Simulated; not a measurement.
The elements of this relaxed trial sheet are hidden behind letters. The sheet is periodic along a and b; c holds vacuum.

```
lattice vectors (Å)
   5.4167    0.0000    0.0000
   0.0000    5.4167    0.0000
   0.0000    0.0000   23.8000
fractional positions
X 0.5000 0.5000 0.2941
Z 0.0000 0.0000 0.2941
```

The calculation used an electronic-structure code, DFT PBE, scalar-relativistic, plane waves, PAW. Settings of the last relaxation (2-atom cell): 420 eV, 10×10×1 k points, Gaussian smearing of 0.10 eV, no spin polarisation.

* Layer group: p4/mmm (No. 61)
* In-plane cell: a = 5.417 Å, b = 5.417 Å, γ = 90.0°
* Area per atom: 14.67 Å²
* Thickness between the outermost nuclei: 0.00 Å
* Energy over the elements: +0.31 eV/atom
* Gap on the 10×10×1 mesh of the 2-atom cell: 0 eV (a metal)

Energies are uncorrected and count from the elements' standard states at the same level.

Task: X is an s-block element of period 5 and Z is a d-block element of period 5. Which elements are they?

Result: X = Rb, Z = Cd, so the formula is RbCd. Rb at height 0.00 Å has 4 Cd at 3.83 Å; Cd at height 0.00 Å has 4 Rb at 3.83 Å. Other elements may fit the hints; this set was computed.

The cell is a metal run without spin; a magnetic state may lie lower. A structure relaxed within its symmetry needn't be a true minimum.

Wall times with 2 atoms in the input, where recorded: PBE single point, 21 s; PBE cell relaxation (2 runs), 2.3 to 2.9 min each. They ran on one thread of Arm Neoverse N1. The times give a sense of scale, and aren't a controlled comparison. The hosts were shared, and the program was a development build.
